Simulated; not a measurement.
# Calculated with an electronic-structure code: CdSeBr, single run

The input file (plane waves):

```yaml
crystal:
  lattice:
    - [6.299838, 0.0, 0.0]
    - [0.0, 4.317867, 0.0]
    - [-0.204669, 0.0, 8.815375]
  atoms:
    - { symbol: Cd, position: [0.049, 0.25, 0.202] }
    - { symbol: Cd, position: [0.951, 0.75, 0.798] }
    - { symbol: Br, position: [0.737, 0.25, 0.027] }
    - { symbol: Br, position: [0.263, 0.75, 0.973] }
    - { symbol: Se, position: [0.351, 0.25, 0.364] }
    - { symbol: Se, position: [0.649, 0.75, 0.636] }
  symmetry: { tolerance: 0.0003 }
kpoints:
  mp_grid: { grid: [3, 4, 2], shift: [0, 0, 0] }
magnetization:
  spin_polarized: false
scf:
  occupations: { method: fermi_dirac }
hamiltonian:
  pseudopotentials: { kind: paw }
  xc: pbesol
basis:
  ecutwfc: 420
output:
  forces: true
  stress: true
  eigenvalues: true
```

The command:

```bash
dft run input.yaml --threads 1 --pin off --max-ram 2560MiB --backend cpu --events-out ev --progress --plain --runs-dir out
```

Origin of the cell: a known structure type with other elements, at an estimated volume, so it need not be a known compound.

The smearing width isn't typed, so it takes its default of 0.1 eV.

Output (shortened):

```
Pseudopotentials: kind: paw
Pseudopotential: Cd, paw, valence charge 20, recommended cutoff 420 eV (normal), Cd.paw
Pseudopotential: Br, paw, valence charge 7, recommended cutoff 420 eV (normal), Br.paw
Pseudopotential: Se, paw, valence charge 16, recommended cutoff 420 eV (normal), Se.paw
Functional definition: PBEsol
  exchange = pbesol_x
  correlation = pbesol_c
Crystal: 6 atoms, lattice volume = 239.795 Å³
Basis set: ecut = 420 eV, 4713 PW (Γ), exchange–correlation on 90×60×120 points (8 copies of the dense FFT grid, shifted against one another)
Bands: 52, of which v1, the nominal top of the filled ones, is band 43 counted from 1 (42 counted from 0)
Symmetry: 4 space group operations
Space group: P21/m (ITA 11), of the structure as read, at distance tolerance 1.9e-3 Å
k-points: 12 of 24
[… 8 lines left out …]
Initial density: superposition of atomic densities (neutral atoms: chi_scale 0, normalization atom), corrected by the library's trained network
Functional: x = pbesol(κ = 0.804, μ = 0.123457), c = pbesol(β = 0.046)
SCF iter   1: F=—  HF=-32688.875494 eV  Δρ=3.54e-3  dr2=3.17e-2  defer=14
SCF iter   2: F=—  HF=-32688.878909 eV  Δρ=3.59e-3  dr2=2.50e-2  defer=25
SCF iter   3: F=—  HF=-32688.872894 eV  Δρ=4.58e-4  dr2=1.25e-3  defer=25
SCF iter   4: F=—  HF=-32688.872744 eV  Δρ=2.15e-4  dr2=2.42e-4  defer=25
SCF iter   5: F=—  HF=-32688.872685 eV  Δρ=9.68e-5  dr2=4.42e-5  defer=25
SCF iter   6: F=—  HF=-32688.872595 eV  Δρ=3.30e-5  dr2=1.29e-5  defer=25
SCF iter   7: F=—  HF=-32688.872593 eV  Δρ=1.88e-5  dr2=2.06e-6  defer=25
SCF iter   8: F=—  HF=-32688.872592 eV  Δρ=8.11e-6  dr2=3.10e-7  defer=25
SCF iter   9: F=-32688.872592 eV  HF=-32688.872592 eV  Δρ=3.13e-6  dr2=3.82e-8
SCF 1 converged in 9 iterations: F = -32688.872592 eV  dr2 = 3.82e-8
SCF converged after 9 iterations
Free energy (F): -32688.872592 eV
Harris-Foulkes:  -32688.872592 eV  (|F-HF|=1.87e-8)
Internal energy: -32688.614766 eV  (E = F + TS)
E sigma→0 (E₀):  -32688.743679 eV
Entropy (-TS):   -0.257826 eV (-42.971 meV/atom)
Fermi energy:    2.363563 eV
--- Per-component energies (eV) ---
  E_band       = -2184.315977
  E_kinetic    = 1507.279502
  E_local      = -16397.780717  (includes V_loc(G=0)·N_el)
  E_nonlocal   = -970.863176
  E_hartree    = 7590.881603
  E_xc         = -1073.696673
  E_vxc        = -836.559266  (∫ρ·V_xc dr)
  E_paw        = -16169.517994  (= ΣΔE_a)
  E_vpaw       = -668.141665  (= ΣTr[D̂ρ^β])
  E_aug_tail   = -0.001190  (compensation charges beyond the density's cutoff)
  E_ewald      = -7177.801483
  E_core_change = 2.885361  (= ΣΔE_core)
  E_smearing   = -0.257826  (= −TS)
  Σ components = -32688.872592   (vs F -32688.872592, Δ=0.00e0)
--- Forces (eV/Å), atoms counted from 1 ---
  atom   1  Cd    -0.487534     0.000000    -0.889762
  atom   2  Cd     0.487534    -0.000000     0.889762
  atom   3  Br     0.012611     0.000000    -0.038699
  atom   4  Br    -0.012611    -0.000000     0.038699
  atom   5  Se     0.907129    -0.000000     0.862105
  atom   6  Se    -0.907129     0.000000    -0.862105
  max |Σ_I F_I| component: 1.11e-16 eV/Å
--- Stress (GPa, compression-positive) ---
        1.335023       0.000000       1.871859
        0.000000      -1.666688      -0.000000
        1.871858      -0.000000      -0.029312
  P = ⅓ Tr σ = -0.1203 GPa (-1.203 kbar)
```

Caveats: the k mesh is coarse if the cell is a metal.

Time: 5.3 s on 1 thread of Intel(R) Xeon(R) 6975P-C (Granite Rapids), on a shared host, peak memory 0.56 GiB, from the program's own first density.
